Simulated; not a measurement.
# Energy ranking of Ge2As structures

The calculation used an electronic-structure code, DFT PBE, scalar-relativistic, plane waves, PAW. All cells share a 420 eV cutoff and Γ-centred k meshes spaced at most about 0.3 Å⁻¹ (about 0.25 or finer for metals, 2π included). No spin polarisation.

The zero of energy is the elements' standard structures at the same level; no fitted shifts are applied.

These are static total energies at zero pressure. The comparison covers the computed candidates alone. The k mesh leaves some 4 meV/atom of noise in the energy of each metallic cell. No dispersion correction is applied, so the spacing and binding between layers, chains or molecules are poorly described (R-3m at 25.4 Å³/atom, P-3m1 at 25.5 Å³/atom, I4/mmm), and this can change margins and order among such cells. In P-3m1 at 20.2 Å³/atom, I4/mmm, Fm-3m an odd number of electrons in the primitive cell allows no gap without spin; a larger cell or a magnetic state could open one. The reference form of As is held partly by dispersion forces, which this level lacks.

Invented guesses were relaxed alike, and ends that match in structure were merged. ΔE counts from the first row. Coordination counts As atoms around Ge (those within 1.25 times the shortest such distance or 1.15 times the sum of covalent radii; a plus sign parts nearer from farther groups; the shortest distance is added where it is long for a bond; a slash parts the counts of unlike sites). The ends were matched against large subsets of the Crystallography Open Database and the Materials Project, so a missing match doesn't prove that a structure is unreported.

```
#                           reached from                  type and space group  atoms  Å³/atom         coordination  ΔE (meV/atom)  gap on mesh (eV)  in databases
1    a cell proposed by chemical analogy                        R-3m (No. 166)      6     25.4  Ge 3/3+3 from 4.2 Å              0              0.03      no match
2    a cell proposed by chemical analogy                       P-3m1 (No. 164)      6     25.5    Ge 3/4 from 4.3 Å              1              0.07      no match
3    a cell proposed by chemical analogy                         Imma (No. 74)      6     23.8                 Ge 1            103              0.00      no match
4    a cell proposed by chemical analogy  anti-cadmium iodide, P-3m1 (No. 164)      3     20.2                 Ge 3            145              0.00      no match
5  Tl2O type (C2/m), changed on relaxing                        R-3m (No. 166)      6     20.5                 Ge 3            173              0.00      no match
6           anti-anatase type (I4_1/amd)                    I4_1/amd (No. 141)      6     19.7                 Ge 3            178              0.00      no match
7                  MgGa2 type (P6_3/mmc)                    P6_3/mmc (No. 194)      6     20.6                 Ge 3            187              0.00      no match
8                anti-CaC2 type (I4/mmm)                      I4/mmm (No. 139)      3     19.8    Ge 4+1 from 2.9 Å            304              0.00      no match
9             anti-fluorite type (Fm-3m)        anti-fluorite, Fm-3m (No. 225)      3     22.9                 Ge 4            380              0.00      no match
```

The first two are tied within the noise. The first: Space group R-3m (No. 166), trigonal, a = 3.921 Å, c = 34.364 Å. Ge on its first site has 4 Ge at 2.43–2.48 Å; Ge on its second site has 1 Ge at 2.48 Å and 3 As at 2.52 Å; around As lie 3 Ge at 2.52 Å. Its energy over the elements is +0.01 eV/atom. The formation energy is too near zero to say whether this cell lies below the elements. An observed structure of this formula, if there is one, may be missing.

```yaml
crystal:
  lattice:
    - [1.96051, 1.13190, 11.45475]
    - [-1.96051, 1.13190, 11.45475]
    - [0.00000, -2.26380, 11.45475]
  atoms:
    - { symbol: Ge, position: [0.32058, 0.32058, 0.32058] }
    - { symbol: Ge, position: [0.67942, 0.67942, 0.67942] }
    - { symbol: Ge, position: [0.24832, 0.24832, 0.24832] }
    - { symbol: Ge, position: [0.75169, 0.75169, 0.75169] }
    - { symbol: As, position: [0.88274, 0.88274, 0.88274] }
    - { symbol: As, position: [0.11726, 0.11726, 0.11726] }
```

The second: Space group P-3m1 (No. 164), trigonal, a = 3.907 Å, c = 11.578 Å. Around Ge on its first site lie 4 Ge at 2.42–2.49 Å; Ge on its second site has 1 Ge at 2.49 Å and 3 As at 2.52 Å; around As lie 3 Ge at 2.52 Å. Counting As atoms around Ge, the first has Ge 3/3+3 from 4.2 Å and the second has Ge 3/4 from 4.3 Å. The first and the second both hold Ge–Ge nets. Cells relaxed within their symmetry can be saddle points.
